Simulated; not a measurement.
Notes on LaCuSeO

```xyz
8
Lattice="3.9154 0.0324 0.0580 0.0324 4.0594 0.0216 0.1255 0.0467 9.1848" Properties=species:S:1:pos:R:3 pbc="T T T"
Cu    1.1409    2.8507    4.6659
Cu    3.1089    0.9796    4.6125
La    1.1032    0.7287    1.2686
La    2.9865    3.2061    7.9179
Se    1.2513    1.1757    5.9903
Se    2.9993    2.9600    2.9333
O     0.9673    3.2319    8.9544
O     3.0658    1.3544    9.2268
```

Method: r2SCAN, collinear spin; PAW, plane waves to 500 eV, 5×5×2 (shifted by 0.5, 0.5, 0 steps) mesh, fermi-dirac occupations (width 0.1 eV), atoms fixed.

The state carries no moments; the state need not be the lowest.

**Forces.** The largest is on Se5: 2.59 eV/Å, components (-0.83, -1.90, 1.55). It makes 158° with the line to a nearest neighbour, Cu1 at 2.14 Å, pointing away from it.
**Band edges.** Within 0.7 eV of the edges, the states project mainly on Cu d (51 %) and Se p (38 %) below the gap and on La d (39 %), La f (21 %) and Cu s (12 %) above it.
**Electronic structure.** The gap on the k mesh is 2.24 eV; the mesh may miss the band edges, so the true gap of this level can be smaller.
**Stress.** The pressure is 4.9 GPa (compression positive), so with the atoms held at these fractions the cell would first expand; the forces are large, so a full relaxation may end otherwise. The principal stresses 0.9, 5.1, 8.7 GPa differ, so its shape would change too.

Origin: a strained cell with displaced atoms, so it need not be a known compound. Caveats: the input typed no starting moments; an odd or shifted mesh can miss the band edges, so this level's true gap may be smaller; atoms or cell far from equilibrium; f levels without a U or exact exchange are poorly placed.

The run behind this (8 atoms in its input) took 3.5 min on one thread (processor not recorded). The program was a development build.
